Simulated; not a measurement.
input.yaml

```yaml
crystal:
  lattice:
    - [4.173444795, 0.0, 0.0]
    - [-2.0867223975, 3.6143092137, 0.0]
    - [0.0, 0.0, 2.5751728097]
  atoms:
    - { symbol: Co, position: [0.0, 0.0, 0.0], spin: 1.693 }
    - { symbol: Co, position: [0.3333333333, 0.6666666667, 0.5], spin: 1.739 }
    - { symbol: Co, position: [0.6666666667, 0.3333333333, 0.5], spin: 1.739 }
hamiltonian:
  xc: blyp
  pseudopotentials:
    kind: paw
    paw:
      Co: "pseudopotentials/Co.paw"
basis:
  ecutwfc: 420
  fft_grid_basis: typed
kpoints:
  mp_grid: { grid: [12, 12, 17], shift: [0, 0, 0] }
magnetization:
  spin_polarized: true
scf:
  occupations: { method: fermi_dirac, width: 0.05 }
output:
  stress: true
  write_density: true
  write_potential: true
  elf: true
  volumetric_format: npy
```

and its output:

```
Engine: dft, aarch64-unknown-linux-gnu
Pseudopotentials: kind: paw
Pseudopotential: Co, paw, valence charge 17, recommended cutoff 420 eV (normal) 
Functional definition: BLYP
  parameter beta = 0.0042
  parameter a = 0.04918
  parameter b = 0.132
  parameter c = 0.2533
  parameter d = 0.349
  exchange = b88_x(beta = beta)
  correlation = lyp_c(a = a, b = b, c = c, d = d)
Crystal: 3 atoms, lattice volume = 38.844 Å³
Basis set: ecut = 420 eV, 747 PW (Γ), exchange–correlation on 60×60×36 points (8 copies of the dense FFT grid, shifted against one another)
Bands: 34, of which v1, the nominal top of the filled ones, is band 26 counted from 1 (25 counted from 0)
Symmetry: 24 space group operations
Space group: P6/mmm (ITA 191), of the structure as read, at distance tolerance 3.4e-5 Å
Magnetic group: BNS 191.233 (UNI 1463), of the structure as read, at distance tolerance 3.4e-5 Å
k-points: 171 of 2448
Non-local potential: Co, projectors of the file, l = 0: 3, l = 1: 2, l = 2: 3, l = 3: 1
PAW form: soft (Blöchl's): semilocal exchange-correlation on the pseudo side does not see the compensation charge
PAW frozen core: Co, regenerated for the run's functional, and the local potential with it (the file was generated under x = pbe(κ = 0.804, μ = 0.2195149727645171), c = pbe(β = 0.06672455060314922))
PAW one-centre angular grid: Co, 590 points (default); XC on 64 Gauss nodes
Initial density: superposition of atomic densities (chi_scale 0.1, normalization cell)
Starting moments: Σ|m| = 5.171 μB on 3 of 3 sites
Initial wavefunctions: pseudopotential atomic-orbital guess
Functional: x = b88, c = lyp
iter 1 solved again at ethr=1.70e-3 eV; its pass at ethr=3.10e-3 eV (dr2=8.69e-1 eV) is discarded
SCF iter   1: F=—  HF=-15400.524855 eV  |F-HF|=—  |Δ(HF+E_count)|=         —  Δρ=9.11e-2 (↑2.88e-2 ↓9.11e-2)  dr2=8.67e-1  dr2_m=1.26e0  M=5.578 μB ∫|m|=5.838 μB  β_m=0.30  ethr=1.70e-3  ⟨swp⟩=1.0  Hψ=53675  notcnv=0
Mixer restart at iter 1: flushing history
SCF iter   2: F=—  HF=-15400.613553 eV  |F-HF|=—  |Δ(HF+E_count)|=   8.87e-2  Δρ=4.60e-2 (↑3.96e-2 ↓4.60e-2)  dr2=3.63e-2  dr2_m=6.43e-1  M=5.502 μB ∫|m|=5.829 μB  β_m=0.49  ethr=1.70e-3  ⟨swp⟩=2.0  Hψ=16518  notcnv=0
SCF iter   3: F=—  HF=-15402.100259 eV  |F-HF|=—  |Δ(HF+E_count)|=    1.49e0  Δρ=2.40e-2 (↑6.72e-3 ↓2.40e-2)  dr2=1.70e-1  dr2_m=2.99e-2  M=5.313 μB ∫|m|=5.753 μB  β_m=0.46  ethr=7.12e-5  ⟨swp⟩=2.8  Hψ=27534  notcnv=0  defer=237
SCF iter   4: F=—  HF=-15402.241752 eV  |F-HF|=—  |Δ(HF+E_count)|=   1.41e-1  Δρ=9.12e-3 (↑6.72e-3 ↓9.12e-3)  dr2=6.06e-2  dr2_m=2.30e-3  M=5.223 μB ∫|m|=5.710 μB  β_m=0.55  ethr=7.12e-5  ⟨swp⟩=2.0  Hψ=23792  notcnv=0  defer=356
SCF iter   5: F=—  HF=-15402.315569 eV  |F-HF|=—  |Δ(HF+E_count)|=   7.38e-2  Δρ=1.35e-2 (↑7.46e-3 ↓1.35e-2)  dr2=1.10e-1  dr2_m=5.71e-3  M=5.191 μB ∫|m|=5.686 μB  β_m=0.46  ethr=7.12e-5  ⟨swp⟩=2.2  Hψ=20222  notcnv=0  defer=371
SCF iter   6: F=—  HF=-15402.358207 eV  |F-HF|=—  |Δ(HF+E_count)|=   4.26e-2  Δρ=1.92e-3 (↑1.82e-3 ↓1.92e-3)  dr2=5.77e-4  dr2_m=1.03e-3  M=5.158 μB ∫|m|=5.662 μB  β_m=0.59  ethr=7.12e-5  ⟨swp⟩=2.0  Hψ=22972  notcnv=0  defer=371
SCF iter   7: F=—  HF=-15402.360227 eV  |F-HF|=—  |Δ(HF+E_count)|=   2.02e-3  Δρ=9.22e-4 (↑5.95e-4 ↓9.22e-4)  dr2=3.18e-4  dr2_m=1.85e-5  M=5.149 μB ∫|m|=5.660 μB  β_m=0.66  ethr=1.13e-6  ⟨swp⟩=2.0  Hψ=22057  notcnv=0  defer=370
SCF iter   8: F=—  HF=-15402.360164 eV  |F-HF|=—  |Δ(HF+E_count)|=   6.32e-5  Δρ=3.03e-4 (↑1.32e-4 ↓3.03e-4)  dr2=2.93e-5  dr2_m=1.16e-5  M=5.152 μB ∫|m|=5.662 μB  β_m=0.83  ethr=6.23e-7  ⟨swp⟩=2.0  Hψ=21076  notcnv=0  defer=370
SCF iter   9: F=—  HF=-15402.360280 eV  |F-HF|=—  |Δ(HF+E_count)|=   1.17e-4  Δρ=1.18e-4 (↑6.90e-5 ↓1.18e-4)  dr2=6.97e-6  dr2_m=4.01e-7  M=5.150 μB ∫|m|=5.661 μB  β_m=0.73  ethr=5.75e-8  ⟨swp⟩=2.2  Hψ=18288  notcnv=0  defer=370
SCF iter  10: F=—  HF=-15402.360282 eV  |F-HF|=—  |Δ(HF+E_count)|=   1.48e-6  Δρ=1.43e-5 (↑7.54e-6 ↓1.43e-5)  dr2=8.77e-8  dr2_m=1.02e-8  M=5.150 μB ∫|m|=5.661 μB  β_m=0.86  ethr=1.37e-8  ⟨swp⟩=2.0  Hψ=16374  notcnv=0  defer=370
SCF iter  11: F=-15402.360282 eV  HF=-15402.360282 eV  |F-HF|=5.13e-8  |Δ(HF+E_count)|=   1.28e-8  Δρ=1.08e-5 (↑4.52e-6 ↓1.08e-5)  dr2=6.00e-8  dr2_m=5.63e-9  M=5.150 μB ∫|m|=5.661 μB  ethr=1.72e-10  ⟨swp⟩=9.0  Hψ=69588  notcnv=0
SCF 1 converged in 11 iterations: F = -15402.360282 eV  dr2 = 6.00e-8
the search or the solves at the SCF's close seem to have found levels that the self-consistency loop had missed (the run counts 1). By its estimate they hold under 1e-12 electrons; where the run keeps them, the occupations were computed again with them
SCF converged after 11 iterations
Magnetization: 5.1495 μB (28.0748 up, 22.9252 down)
Absolute magnetization: 5.6614 μB (∫|ρ↑−ρ↓|, with the PAW one-centre terms)
Spin contamination: 0.1025 ħ² per cell (⟨S²⟩ above its minimum at these occupations)
Per-site moments (μB) at R_I (Å): [(1.7654505298193715, 1.06225878400125), (1.8103410599731744, 0.9939350337760166), (1.8103410599731744, 0.9939350337760166)]
Free energy (F): -15402.360282 eV
Harris-Foulkes:  -15402.360282 eV  (|F-HF|=5.13e-8)
Internal energy: -15402.339111 eV  (E = F + TS)
E sigma→0 (E₀):  -15402.349696 eV
Entropy (-TS):   -0.021170 eV (-7.057 meV/atom)
Fermi energy:    15.552061 eV
--- Per-component energies (eV) ---
  E_band       = -880.966542
  E_kinetic    = 1350.547590
  E_local      = -9285.113741  (includes V_loc(G=0)·N_el)
  E_nonlocal   = 1364.497972
  E_hartree    = 3879.319577
  E_xc         = -467.546289
  E_vxc        = -600.945683  (∫ρ·V_xc dr)
  E_paw        = -4579.716761  (= ΣΔE_a)
  E_vpaw       = -1468.613765  (= ΣTr[D̂ρ^β])
  E_aug_tail   = 0.000232  (compensation charges beyond the density's cutoff)
  E_ewald      = -7664.348963
  E_core_change = 0.021271  (= ΣΔE_core)
  E_smearing   = -0.021170  (= −TS)
  E_closure    = 0.000000  (closes the sum)
  Σ components = -15402.360282   (vs F -15402.360282, Δ=0.00e0)
--- Stress (GPa, compression-positive) ---
      -16.017776      -0.000000      -0.000000
       -0.000000     -16.017776      -0.000000
       -0.000000      -0.000000     -14.943184
  P = ⅓ Tr σ = -15.6596 GPa (-156.596 kbar)
--- Band table (eV; the first three rows and the last of 342) ---
  k-point 0 ↑: bands = ["-80.3528", "-80.3113", "-80.1543", "-43.7526", "-43.7526", "-43.6489", "-43.6165", "-43.6125", "-43.6125", "-43.4864", "-43.4864", "-43.4392", "7.6058", "11.5281", "12.5263", "12.5263", "12.5830", "12.5830", "12.6559", "12.9794", "13.3249", "13.3249", "13.4951", "13.4951", "13.6785", "13.6785", "14.5822", "14.5822", "21.1516", "21.1516", "21.1694", "21.1694", "22.7908", "22.8981"]
  k-point 1 ↑: bands = ["-80.3524", "-80.3109", "-80.1540", "-43.7522", "-43.7522", "-43.6528", "-43.6203", "-43.6117", "-43.6117", "-43.4865", "-43.4865", "-43.4432", "7.6898", "11.5726", "12.4845", "12.4845", "12.5526", "12.5526", "12.7250", "13.0239", "13.2505", "13.2505", "13.5959", "13.5959", "13.6721", "13.6721", "14.5723", "14.5723", "21.2452", "21.2452", "21.2482", "21.2482", "22.8253", "22.9222"]
  k-point 2 ↑: bands = ["-80.3512", "-80.3098", "-80.1529", "-43.7511", "-43.7511", "-43.6639", "-43.6309", "-43.6094", "-43.6094", "-43.4869", "-43.4869", "-43.4544", "7.9389", "11.6986", "12.3638", "12.3638", "12.4685", "12.4685", "12.9265", "13.1563", "13.1728", "13.1728", "13.6481", "13.6481", "13.7513", "13.7513", "14.5493", "14.5493", "21.4803", "21.4803", "21.5205", "21.5205", "22.9305", "22.9951"]
  k-point 170 ↓: bands = ["-78.1278", "-78.1278", "-78.0155", "-41.6662", "-41.6010", "-41.6010", "-41.5520", "-41.5520", "-41.4970", "-41.4494", "-41.4142", "-41.4142", "12.3724", "13.0922", "13.0922", "13.4402", "13.6282", "13.6282", "14.5587", "14.5587", "15.0392", "15.0392", "15.6765", "16.4699", "16.5786", "16.6085", "16.6085", "17.1369", "19.2948", "19.2948", "21.4899", "21.4899", "22.4450", "29.4108"]
```

The BLYP equation of state behind this (3 atoms in its input) took 29 s on 2 threads (processor not recorded). The program was a development build.
